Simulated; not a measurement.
# Ga2B3As5 and its competing phases

All numbers below come from DFT PBE, scalar-relativistic, plane waves, PAW. All cells share a 420 eV cutoff and Γ-centred k meshes spaced at most about 0.3 Å⁻¹ (2π included). No spin polarisation.

The zero of energy is the elements' standard structures at the same level; no fitted shifts are applied.

All energies are static (0 K, no zero-point motion). The reference form of As is held partly by dispersion forces, which this level lacks.

The competitors are the elements and 4 reference phases of this chemical system (from databases or known types: B6As, BAs, Ga3As, GaAs), relaxed at the same level; other known phases may be missing.

The candidate was reached from: Ga and B ordered on zinc blende sites.

```cif
data_structure
_symmetry_space_group_name_H-M 'I-4m2'
_symmetry_Int_Tables_number 119
_cell_length_a 3.6252
_cell_length_b 3.6252
_cell_length_c 26.5168
_cell_angle_alpha 90.000
_cell_angle_beta 90.000
_cell_angle_gamma 90.000
_cell_volume 348.49
loop_
_atom_site_label
_atom_site_type_symbol
_atom_site_symmetry_multiplicity
_atom_site_Wyckoff_symbol
_atom_site_fract_x
_atom_site_fract_y
_atom_site_fract_z
_atom_site_occupancy
Ga1 Ga 4 e 0.50000 0.50000 0.19125 1
B1 B 4 e 0.50000 0.50000 0.41200 1
B2 B 2 b 0.50000 0.50000 0.00000 1
As1 As 2 d 0.50000 0.00000 0.25000 1
As2 As 4 f 0.00000 0.50000 0.36854 1
As3 As 4 f 0.50000 0.00000 0.45607 1
```

The lowest competing mixture at this composition:

```json
{"phase": "As", "space group": "-", "source": "element", "share of atoms": "0.2500", "ΔE_f (eV/atom)": "-0.0010"}
{"phase": "B6As", "space group": "R-3m (No. 166)", "source": "Materials Project", "share of atoms": "0.3500", "ΔE_f (eV/atom)": "-0.174"}
{"phase": "GaAs", "space group": "F-43m (No. 216)", "source": "COD", "share of atoms": "0.4000", "ΔE_f (eV/atom)": "-0.352"}
```

The lowest database cell of As (-0.0010) lies slightly below the reference, hence the non-zero entry.

Question: What are the hull's energy here, the candidate's formation energy and its margin?

Answer: The hull lies at -0.202 eV/atom, the weighted sum of the last column. The candidate has 0.009 eV/atom, which is 0.21 eV/atom above it. The candidate matches no cell in the subsets of the Crystallography Open Database and the Materials Project at hand. The margin is far too high for a likely synthesis.
